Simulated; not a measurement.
input.yaml

```yaml
crystal:
  lattice:
    - [4.7659966434, 0.0, 0.0]
    - [-2.3829983217, 4.1274741675, 0.0]
    - [0.0, 0.0, 2.6738602232]
  atoms:
    - { symbol: Ta, position: [1.0, 1.0, 0.0] }
    - { symbol: Ta, position: [0.3333333333, 0.6666666667, 0.5] }
    - { symbol: Ta, position: [0.6666666667, 0.3333333333, 0.5] }
hamiltonian:
  xc: lda
  pseudopotentials:
    kind: paw
    paw:
      Ta: "pseudopotentials/Ta.paw"
basis:
  ecutwfc: 420
  fft_grid_basis: typed
kpoints:
  mp_grid: { grid: [9, 9, 13], shift: [0, 0, 0] }
magnetization:
  spin_polarized: false
scf:
  occupations: { method: fermi_dirac, width: 0.1 }
  lower_state_search: "off"
output:
  stress: true
```

and its output:

```
Warning: the record states the generating functional pbe (its physics header spells it `PBE`), which answers neither for hamiltonian.xc's functional nor for the lda family's — results may be inconsistent (PPs are generated against a specific XC)
Engine: dft, aarch64-unknown-linux-gnu
Pseudopotentials: kind: paw
Pseudopotential: Ta, paw, valence charge 13, recommended cutoff 420 eV (normal) 
Functional definition: SPW92
  exchange = slater_x
  correlation = pw_c
Crystal: 3 atoms, lattice volume = 52.599 Å³
Basis set: ecut = 420 eV, 1023 PW (Γ)
Bands: 24, of which v1, the nominal top of the filled ones, is band 20 counted from 1 (19 counted from 0)
Symmetry: 24 space group operations
Space group: P6/mmm (ITA 191), of the structure as read, at distance tolerance 3.7e-5 Å
k-points: 84 of 1053
Non-local potential: Ta, projectors of the file, l = 0: 3, l = 1: 2, l = 2: 2, l = 3: 1
PAW form: soft (Blöchl's): semilocal exchange-correlation on the pseudo side does not see the compensation charge
PAW frozen core: Ta, regenerated for the run's functional, and the local potential with it (the file was generated under x = pbe(κ = 0.804, μ = 0.2195149727645171), c = pbe(β = 0.06672455060314922))
PAW one-centre angular grid: Ta, 590 points (default); XC on 64 Gauss nodes
Initial density: superposition of atomic densities (neutral atoms: chi_scale 0, normalization atom), corrected by the library's trained network
Initial wavefunctions: pseudopotential atomic-orbital guess
Functional: x = slater, c = lda
SCF iter   1: F=—  HF=-29047.197235 eV  |F-HF|=—  |Δ(HF+E_count)|=         —  Δρ=1.30e-2  dr2=1.14e-1  ethr=1.77e-3  ⟨swp⟩=5.0  Hψ=8391  notcnv=0
SCF iter   2: F=—  HF=-29047.181947 eV  |F-HF|=—  |Δ(HF+E_count)|=   1.53e-2  Δρ=8.09e-3  dr2=5.42e-2  ethr=2.93e-4  ⟨swp⟩=1.0  Hψ=2688  notcnv=0
SCF iter   3: F=—  HF=-29047.171073 eV  |F-HF|=—  |Δ(HF+E_count)|=   1.09e-2  Δρ=9.80e-4  dr2=7.81e-4  ethr=1.39e-4  ⟨swp⟩=2.0  Hψ=2525  notcnv=0
SCF iter   4: F=—  HF=-29047.170939 eV  |F-HF|=—  |Δ(HF+E_count)|=   1.34e-4  Δρ=2.48e-4  dr2=3.09e-5  ethr=2.00e-6  ⟨swp⟩=2.0  Hψ=2659  notcnv=0
SCF iter   5: F=—  HF=-29047.170933 eV  |F-HF|=—  |Δ(HF+E_count)|=   5.85e-6  Δρ=4.77e-5  dr2=8.51e-7  ethr=7.93e-8  ⟨swp⟩=2.2  Hψ=2567  notcnv=0
SCF iter   6: F=-29047.170933 eV  HF=-29047.170933 eV  |F-HF|=8.19e-10  |Δ(HF+E_count)|=   2.16e-7  Δρ=7.80e-6  dr2=9.99e-9  ethr=2.56e-10  ⟨swp⟩=5.0  Hψ=7452  notcnv=0
SCF 1 converged in 6 iterations: F = -29047.170933 eV  dr2 = 9.99e-9
SCF converged after 6 iterations
Free energy (F): -29047.170933 eV
Harris-Foulkes:  -29047.170933 eV  (|F-HF|=8.19e-10)
Internal energy: -29047.074031 eV  (E = F + TS)
E sigma→0 (E₀):  -29047.122482 eV
Entropy (-TS):   -0.096901 eV (-32.300 meV/atom)
Fermi energy:    19.155048 eV
--- Per-component energies (eV) ---
  E_band       = -300.268284
  E_kinetic    = 1103.115762
  E_local      = -1632.969546  (includes V_loc(G=0)·N_el)
  E_nonlocal   = 63.683867
  E_hartree    = 567.347212
  E_xc         = -651.721570
  E_vxc        = -613.768048  (∫ρ·V_xc dr)
  E_paw        = -24447.526562  (= ΣΔE_a)
  E_vpaw       = -355.025759  (= ΣTr[D̂ρ^β])
  E_aug_tail   = 0.000499  (compensation charges beyond the density's cutoff)
  E_ewald      = -4049.780402
  E_core_change = 0.776708  (= ΣΔE_core)
  E_smearing   = -0.096901  (= −TS)
  E_closure    = -0.000000  (closes the sum)
  Σ components = -29047.170933   (vs F -29047.170933, Δ=0.00e0)
--- Stress (GPa, compression-positive) ---
        0.162755       0.000000       0.000000
        0.000000       0.162755       0.000000
        0.000000       0.000000      -0.187731
  P = ⅓ Tr σ = 0.0459 GPa (0.459 kbar)
```

The run behind this (3 atoms in its input) needed 2.4 s of wall time on 2 threads of Arm Neoverse V1. The host was shared, so the time is rough. The program was a development build.
